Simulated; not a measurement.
Which state of VN comes out lowest in this cell?

We look at VN: an unrelaxed test cell, picked because its SCF is hard, with 2 atoms per cell.

```
V N
1.0
     0.00000    2.07000    2.07000
     2.07000    0.00000    2.07000
     2.07000    2.07000    0.00000
V N
1 1
Direct
  0.00000 0.00000 0.00000
  0.52089 0.49933 0.47992
```

Numbers behind element symbols give the atom's place in this list.

All numbers below come from an electronic-structure code, DFT, PBE+U, norm-conserving potentials, plane waves, scalar-relativistic.

```yaml
hubbard_term_dudarev_form: U − J = 3 eV on V d
plane_wave_cutoff: 1240 eV
k_point_mesh: spacing 0.3 per Å
occupations: Fermi–Dirac smearing, 0.1 eV
valence_electrons: 18
```

Moments by site are taken inside atomic spheres; the rest lies between them.

A static U favours moments and orbital order; the result depends on U and need not be the measured state. With one magnetic atom in the cell its copies can only be parallel; orders in a larger cell may lie lower.

States within about 5 meV/atom are too close for this mesh, smearing and search to settle their order. Orders that need a larger cell or non-collinear spins weren't tried. No run without spin polarisation was made.

The standard search may also try other magnetic orders and fillings, and need not reach the lowest state. With a search on, the program may also reshape the start on open shells.

Task: Which state comes out lowest among 3 converged runs with various starts and settings? Give the order and the site moments.

Result: Spin-polarised, site moments V1 1.44 μB, total 1.83 μB per cell. It was reached from: standard search for lower states [V1 2.00 μB].

The PBE+U single point behind this (2 atoms in its input) took 15 min (wall time) on 2 threads (processor not recorded). The program was a development build.
